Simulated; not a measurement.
## One slab under several functionals: fcc Ir (100), 5 layers

All-electron LAPW, scalar-relativistic, no spin–orbit coupling; no spin polarisation. Each functional has its own bulk lattice constant and relaxed 1×1 slab, with 16 to 20 Å of vacuum and a dipole correction.

```json
{"functional": "LDA", "area (Å²)": "7.26", "γ (J/m²)": "3.50", "Φ (eV)": "?", "Δd12 (%)": "-5.8"}
{"functional": "PBEsol", "area (Å²)": "7.34", "γ (J/m²)": "3.28", "Φ (eV)": "5.69", "Δd12 (%)": "-5.8"}
{"functional": "r²SCAN", "area (Å²)": "7.39", "γ (J/m²)": "?", "Φ (eV)": "5.65", "Δd12 (%)": "-6.0"}
```

Question: Give the missing entry: row "LDA", column "Φ (eV)".

Answer: 5.91.

Question: What belongs in the row "r²SCAN", column "γ (J/m²)"?

Answer: 3.15.

Run times: 9 timed runs behind this needed 36 s to 7.8 min of wall time each (median 2.7 min), on 2 threads of various Arm Neoverse and Intel Xeon processors. Shared hosts; development build.
